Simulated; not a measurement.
Input and command of a calculation (plane waves; scalar-relativistic PAW potentials unless the input names others):

```yaml
crystal:
  lattice:
    - [-2.1700183348, 2.1705238314, 4.8851563487]
    - [2.1700183348, -2.1705238314, 4.8851563487]
    - [2.1700183348, 2.1705238314, -4.8851563487]
  atoms:
    - { symbol: Ba, position: [0.5, 0.5, 0.0] }
    - { symbol: P, position: [0.250000719, 0.750000719, 0.5] }
    - { symbol: P, position: [0.749999281, 0.249999281, 0.5] }
    - { symbol: Rh, position: [0.1517791234, 0.1517791234, 0.0] }
    - { symbol: Rh, position: [0.8482208766, 0.8482208766, 0.0] }
basis:
  ecutwfc: 420
kpoints:
  mp_grid: { grid: [12, 12, 12] }
hamiltonian:
  xc: pbesol
scf:
  occupations: { method: gaussian, width: 0.1 }
  max_iter: 80
output:
  forcess: true
  eigenvalues: true
  stress: true
```

```bash
dft run input.yaml --threads 1 --pin off --max-ram 2560MiB --backend cpu --events-out ev --progress --plain --runs-dir out
```

Task: What will the program do with this input?

Result: The program refuses it, because of a misspelt key (the key output.forces typed as forcess). With the key spelt rightly it is accepted.

Abridged log:
```
Error: YAML parse error: error: line 22 column 3: unknown field `forcess`, expected one of write_density, write_potential, write_potential_components, volumetric_format, write_bands, fatbands, populations, hubbard, elf, band_densities, bader, dos, optics, efg, charged_corrections, wannier, polarization, topological_invariants, transmission, current_voltage, crpa, pair_interaction, rpa_energy, embedding, core_levels, xc_energy_on_converged_density, boltztrap, local_orbitals, orbitals, eigenstates, states_by_energy, atomic_orbital_hamiltonian, active_space, given_orbital_levels, support_matrices ...
  --> <input>:22:3
   |
20 |   max_iter: 80
21 | output:
22 |   forcess: true
   |   ^ unknown field `forcess`, expected one of write_density, write_potential, write_potential_components, volumetric_format, write_bands, fatbands, populations, hubbard, elf, band_densities, bader, dos, optics, efg, charged_corrections, wannier, polarization, topological_invariants, transmission, current_voltage, crpa, pair_interaction, rpa_energy, embedding, core_levels, xc_energy_on_converged_density, boltztrap, local_orbitals, orbitals, eigenstates, states_by_energy, atomic_orbital_hamiltonian, active_space, given_orbital_levels, support_matrices, forces, stress, cutoff_correction, eige ...
23 |   eigenvalues: true
24 |   stress: true
   |
```